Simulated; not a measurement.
# Cadmium, hcp under LDA: testing the cold (Marzari-Vanderbilt) smearing

Aim: find which cold (Marzari-Vanderbilt) smearing width is enough for energy and pressure. The geometry was relaxed under LDA beforehand and stays fixed; 7 values are run, from 0.01 to 1.0 eV. Wanted are the values from which on the energy stays within 10 and 1 meV/atom, and the pressure within 0.5 GPa, of the narrowest run. Within the series other settings stay, but some runs also write fields, which adds to their time. Spin polarisation is left out.

Computed with an electronic-structure code (DFT LDA, plane waves with PAW, scalar-relativistic, unless a step says otherwise).

### 1 The system as given

It takes space group P6_3/mmc (No. 194, hexagonal). The conventional cell has a = 2.882 Å, b = 2.882 Å, c = 5.638 Å, α = 90.00°, β = 90.00°, γ = 120.00°. Cd (site symmetry -6m2) is surrounded by 12 Cd at 2.88 to 3.27 Å.

As a file:

```cif
data_structure
_symmetry_space_group_name_H-M 'P6_3/mmc'
_symmetry_Int_Tables_number 194
_cell_length_a 2.8819
_cell_length_b 2.8819
_cell_length_c 5.6384
_cell_angle_alpha 90.000
_cell_angle_beta 90.000
_cell_angle_gamma 120.000
_cell_volume 40.55
loop_
_atom_site_label
_atom_site_type_symbol
_atom_site_symmetry_multiplicity
_atom_site_Wyckoff_symbol
_atom_site_fract_x
_atom_site_fract_y
_atom_site_fract_z
_atom_site_occupancy
Cd1 Cd 2 c 0.33333 0.66667 0.25000 1
```

### 2 With a width of 0.01 eV

The run at 0.01 eV.

Contents of input.yaml:

```yaml
crystal:
  lattice:
    - [2.8818641727, 0.0, 0.0]
    - [-1.4409320863, 2.4957675838, 0.0]
    - [0.0, 0.0, 5.6383707528]
  atoms:
    - { symbol: Cd, position: [0.3333333333, 0.6666666667, 0.25] }
    - { symbol: Cd, position: [0.6666666667, 0.3333333333, 0.75] }
hamiltonian:
  xc: lda
  pseudopotentials:
    kind: paw
    paw:
      Cd: "pseudopotentials/Cd.paw"
basis:
  ecutwfc: 420
  fft_grid_basis: typed
kpoints:
  mp_grid: { grid: [13, 13, 6], shift: [0, 0, 0] }
magnetization:
  spin_polarized: false
scf:
  occupations: { method: cold, width: 0.01 }
  lower_state_search: "off"
output:
  stress: true
```

Command:

```
$ dft run input.yaml --threads 2 --pin off --max-ram 5120MiB --backend cpu --events-out ev --progress --plain --runs-dir out
```

### 3 With a width of 0.03 eV

The run at 0.03 eV.

input.yaml: that of step 2 with these lines changed.

```diff
@@ -22,3 +22,3 @@
 scf:
-  occupations: { method: cold, width: 0.01 }
+  occupations: { method: cold, width: 0.03 }
   lower_state_search: "off"
```

### 4 With a width of 0.1 eV

The run at 0.1 eV.

input.yaml: that of step 3 with these lines changed.

```diff
@@ -22,3 +22,3 @@
 scf:
-  occupations: { method: cold, width: 0.03 }
+  occupations: { method: cold, width: 0.1 }
   lower_state_search: "off"
```

### 5 With a width of 0.2 eV

The run at 0.2 eV.

input.yaml: that of step 4 with these lines changed.

```diff
@@ -22,3 +22,3 @@
 scf:
-  occupations: { method: cold, width: 0.1 }
+  occupations: { method: cold, width: 0.2 }
   lower_state_search: "off"
@@ -26 +26,5 @@
   stress: true
+  write_density: true
+  write_potential: true
+  elf: true
+  volumetric_format: npy
```

### 6 With a width of 0.3 eV

The run at 0.3 eV.

input.yaml: that of step 5 with these lines changed.

```diff
@@ -22,3 +22,3 @@
 scf:
-  occupations: { method: cold, width: 0.2 }
+  occupations: { method: cold, width: 0.3 }
   lower_state_search: "off"
@@ -26,5 +26 @@
   stress: true
-  write_density: true
-  write_potential: true
-  elf: true
-  volumetric_format: npy
```

### 7 With a width of 0.6 eV

The run at 0.6 eV.

input.yaml: that of step 6 with these lines changed.

```diff
@@ -22,3 +22,3 @@
 scf:
-  occupations: { method: cold, width: 0.3 }
+  occupations: { method: cold, width: 0.6 }
   lower_state_search: "off"
```

### 8 With a width of 1.0 eV

The run at 1.0 eV.

input.yaml: that of step 7 with these lines changed.

```diff
@@ -22,3 +22,3 @@
 scf:
-  occupations: { method: cold, width: 0.6 }
+  occupations: { method: cold, width: 1.0 }
   lower_state_search: "off"
```

(Steps that only read results are left out.)

Before running it: what results should come out?

**Answer**, as computed:

```
                                          quantity                       value
      E(σ → 0) stays within 10 meV/atom of 0.01 eV                up to 1.0 eV
                  E(σ → 0) stays within 1 meV/atom                up to 0.3 eV
                     pressure stays within 0.5 GPa                up to 1.0 eV
                               pressure at 0.01 eV                    0.05 GPa
energy of a separate run on a finer mesh (21×21×9)  +1.9 meV/atom from 0.01 eV
```

In words: The far end, 1.0 eV, lies +7.2 meV/atom and +0.2 GPa from the yardstick. The free energy F moves by +10.1 meV/atom over the range, and the estimate for σ → 0 by +7.2. This scheme cancels the term in the square of the width, so F moves little up to 0.2 eV. The mesh (13×13×6) is fixed, so the narrowest widths carry a k-point error of their own. The yardstick itself is unsettled by 1.9 meV/atom against the finer mesh, so the thresholds above hold only within this series, and wider smearing, which averages over more states, can land nearer the fine-mesh value than the narrowest does. The cell taken over is 6 % smaller than the measured one (21.59 Å³/atom, COD).

Cost: 8 timed runs behind this (inputs of 2 atoms) took 2 to 9.7 s of wall time each (median 2.4 s), on 2 threads of Intel Xeon Platinum 8375C (Ice Lake). The hosts were shared, so the times are rough. The program was a development build.
